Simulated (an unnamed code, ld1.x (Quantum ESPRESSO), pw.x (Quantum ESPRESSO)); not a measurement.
pw.x on sc P: one setting changed

Potential: norm-conserving RRKJ (Kleinman–Bylander form), ld1.x (Quantum ESPRESSO) 7.5, PBE; core [Ne], reference 3s2 3p3; waves: 3p (bound): rc 1.65 bohr; 3d channel at -0.1 Ry: rc 1.60 bohr; 3s (bound): rc 1.20 bohr; local part: the s channel; core correction: a·sin(br)/r model core inside 1.34 bohr.

The reference run (k-mesh 13³, cutoffs 135/540 Ry, Fermi–Dirac 0.01 Ry, mixing_beta 0.4, conv_thr 1e-9, no spin) gives -0.16 GPa at 14.621 Å³/atom, where all-electron LAPW gives 0.27 GPa. This run, with its own iteration cap, changes occupations to fixed, a wrong or extreme entry chosen on purpose.

```
&control
  calculation='scf', prefix='x', pseudo_dir='./', outdir='./tmp', tstress=.true., disk_io='none'
/
&system
  ibrav=0, nat=1, ntyp=1, ecutwfc=135, ecutrho=540, nbnd=9,
  occupations='fixed'
/
&electrons
  conv_thr=1e-09, mixing_beta=0.4, electron_maxstep=70
/
ATOMIC_SPECIES
P 1.0 P.UPF
CELL_PARAMETERS angstrom
  2.44526365 0.00000000 0.00000000
  0.00000000 2.44526365 0.00000000
  0.00000000 0.00000000 2.44526365
ATOMIC_POSITIONS crystal
P 0.0000 0.0000 0.0000
K_POINTS automatic
13 13 13 0 0 0
```

```bash
pw.x < P.scf.in > P.scf.out
```

How does the run end?

It stops with "electrons: charge is wrong: smearing is needed".

```
Message from routine setup:
     the system is metallic, specify occupations
     Message from routine setup:
     using ibrav=0 with symmetry is DISCOURAGED, use correct ibrav instead
     lattice parameter (alat)  =       4.6209  a.u.
     unit-cell volume          =      98.6674 (a.u.)^3
     number of electrons       =         5.00
     number of Kohn-Sham states=            9
     kinetic-energy cutoff     =     135.0000  Ry
     charge density cutoff     =     540.0000  Ry
     scf convergence threshold =      1.0E-09
     Exchange-correlation= PBE
     number of k points=    84
     iteration #  1     ecut=   135.00 Ry     beta= 0.40
     Error in routine electrons (1):
     charge is wrong: smearing is needed
```

The run took about 5.4 s on one core of a shared host (Neoverse-V2, 96 threads, 742 GiB, load 55).
